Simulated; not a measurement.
# 6 guesses for InAs and where they end

These are results of DFT PBE, scalar-relativistic, plane waves, PAW, not measurements. All cells share a 420 eV cutoff and Γ-centred k meshes spaced at most about 0.3 Å⁻¹ (about 0.25 or finer for metals, 2π included). No spin polarisation in the final relaxations.

Each guess was relaxed in cell and atoms at zero pressure, within the symmetry of its start. These are static total energies at zero pressure. Coordination counts As atoms around In (those within 1.25 times the shortest such distance or 1.15 times the sum of covalent radii; a plus sign parts nearer from farther groups; the shortest distance is added where it is long for a bond).

| guess | made from | start group | V start (Å³/atom) | end group | V end (Å³/atom) | coordination at the end | gap on mesh (eV) | E over the lowest end (meV/atom) |
| --- | --- | --- | --- | --- | --- | --- | --- | --- |
| 1 | EuZn type | Pm-3m | 30.2 | Pm-3m (caesium chloride) | 22.9 | In 8 from 3.1 Å | 0 | 169 |
| 2 | CoSb type | P6_3/mmc | 20.4 | P6_3/mmc (anti-nickel arsenide) | 25.2 | In 6 | 0 | 0 |
| 3 | random cell | P4/mmm | 25.4 | P4/mmm (tetragonally distorted caesium chloride) | 23.0 | In 8 from 3.1 Å | 0 | 158 |
| 4 | ZrRh type | P4/mmm | 28.6 | P4/mmm (tetragonally distorted caesium chloride) | 23.0 | In 8 from 3.1 Å | 0 | 171 |
| 5 | TiCd type | P4/nmm | 24.3 | ? | ? | ? | ? | ? |
| 6 | random cell | P6/mmm | 28.1 | P6/mmm | 23.2 | In 2 | 0 | 147 |

Guess 5 as it starts:

```cif
data_structure
_symmetry_space_group_name_H-M 'P4/nmm:1'
_symmetry_Int_Tables_number 129
_cell_length_a 3.1443
_cell_length_b 3.1443
_cell_length_c 9.8138
_cell_angle_alpha 90.000
_cell_angle_beta 90.000
_cell_angle_gamma 90.000
_cell_volume 97.03
loop_
_atom_site_label
_atom_site_type_symbol
_atom_site_symmetry_multiplicity
_atom_site_Wyckoff_symbol
_atom_site_fract_x
_atom_site_fract_y
_atom_site_fract_z
_atom_site_occupancy
In1 In 2 c 0.00000 0.50000 0.86667 1
As1 As 2 c 0.00000 0.50000 0.39127 1
```

Question: Fill in the missing row: what does this guess relax into, and where does it rank?

Answer: It ends in space group P4/nmm (No. 129), with a = 3.656 Å, c = 7.387 Å, 24.7 Å³/atom and no gap. It lies 85 meV/atom over the lowest end, above guess 2 and below guess 6. Counting As atoms around In, this end has In 1+4 and the lowest (guess 2) has In 6.

```cif
data_structure
_symmetry_space_group_name_H-M 'P4/nmm:1'
_symmetry_Int_Tables_number 129
_cell_length_a 3.6560
_cell_length_b 3.6560
_cell_length_c 7.3869
_cell_angle_alpha 90.000
_cell_angle_beta 90.000
_cell_angle_gamma 90.000
_cell_volume 98.74
loop_
_atom_site_label
_atom_site_type_symbol
_atom_site_symmetry_multiplicity
_atom_site_Wyckoff_symbol
_atom_site_fract_x
_atom_site_fract_y
_atom_site_fract_z
_atom_site_occupancy
In1 In 2 c 0.00000 0.50000 0.85119 1
As1 As 2 c 0.00000 0.50000 0.43718 1
```

Energies over the elements count from the elements' standard structures at the same level, with no fitted energy shifts.

Question: Is the lowest end bound against the elements?

Answer: Too close to call: its formation energy is +0.02 eV/atom. The formation energy is too near zero to say whether this cell lies below the elements.

The k mesh leaves some 4 meV/atom of noise in the energy of each metallic cell. The reference form of As is held partly by dispersion forces, which this level lacks. Cells relaxed within their symmetry can be saddle points. The part of the Crystallography Open Database at hand lists InAs in space group No. 216, which no cell shown has. Some candidate types were left out of the draw beforehand, so a known form may be missing.

Cost: 6 of the runs behind this (PBE cell relaxation; inputs of 2 to 4 atoms) took 32 s to 4 min of wall time each (median 1.9 min), on one thread of Arm Neoverse V1. Launch command: `dft run input.yaml --threads 1 --pin off --max-ram 2560MiB --backend cpu --events-out ev --progress --plain --runs-dir out`. The hosts were shared, and the program was a development build.
